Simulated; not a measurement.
# Sb2Te3: the cost of one run

Program: an electronic-structure code. Level of theory: DFT PBEsol, scalar-relativistic, plane waves, PAW. These are calculated values, not measurements.

## (1) The structure to begin with

Symmetry: R-3m, No. 166, trigonal system. Conventional cell: a = 4.264 Å, b = 4.264 Å, c = 30.458 Å, α = 90.00°, β = 90.00°, γ = 120.00°. Sb (site symmetry 3m) is surrounded by 6 Te at 2.98 to 3.17 Å. Around Te (site symmetry 3m) lie 3 Sb at 2.98 Å. Te (site symmetry -3m) is surrounded by 6 Sb at 3.17 Å.

Coordinates:

```cif
data_structure
_symmetry_space_group_name_H-M 'P 1'
_symmetry_Int_Tables_number 1
_cell_length_a 10.4469
_cell_length_b 10.4469
_cell_length_c 10.4469
_cell_angle_alpha 23.551
_cell_angle_beta 23.551
_cell_angle_gamma 23.551
_cell_volume 159.86
loop_
_atom_site_label
_atom_site_type_symbol
_atom_site_fract_x
_atom_site_fract_y
_atom_site_fract_z
_atom_site_occupancy
Sb1 Sb 0.39880 0.39880 0.39880 1
Sb2 Sb 0.60120 0.60120 0.60120 1
Te1 Te 0.78720 0.78720 0.78720 1
Te2 Te 0.21280 0.21280 0.21280 1
Te3 Te 0.00000 0.00000 0.00000 1
```

The structure comes from the Crystallography Open Database.

## (2) A distortion that keeps the symmetry

The change: strain xx, yy, zz, yz, xz, xy = +7.5, +7.5, -1.5, +0.0, +0.0, +0.0 %; atoms moved by 0.25 Å root mean square, at most 0.35 Å.

Contents of input.yaml:

```yaml
crystal:
  lattice:
    - [2.29294468, 1.3238322282, 10.0053514734]
    - [-2.29294468, 1.3238322282, 10.0053514734]
    - [0.0, -2.6476644565, 10.0053514734]
  atoms:
    - { symbol: Sb, position: [0.4050961731, 0.4050961731, 0.4050961731] }
    - { symbol: Sb, position: [0.5949038269, 0.5949038269, 0.5949038269] }
    - { symbol: Te, position: [0.7758515483, 0.7758515483, 0.7758515483] }
    - { symbol: Te, position: [0.2241484517, 0.2241484517, 0.2241484517] }
    - { symbol: Te, position: [0.0, 0.0, 0.0] }
basis:
  ecutwfc: 420
kpoints:
  mp_grid: { grid: [12, 12, 12] }
hamiltonian:
  xc: pbesol
scf:
  occupations: { method: gaussian, width: 0.1 }
output:
  forces: true
  stress: true
  eigenvalues: true
```

The run is started by

```console
dft run input.yaml --threads 2 --pin off --max-ram 6144MiB --backend cpu --events-out ev --progress --plain --runs-dir out
```

Q: Estimate wall time and peak memory on 2 threads of Intel Xeon 6975P-C (Granite Rapids), shared host.

About 20 s, with a peak of 1.2 GiB.
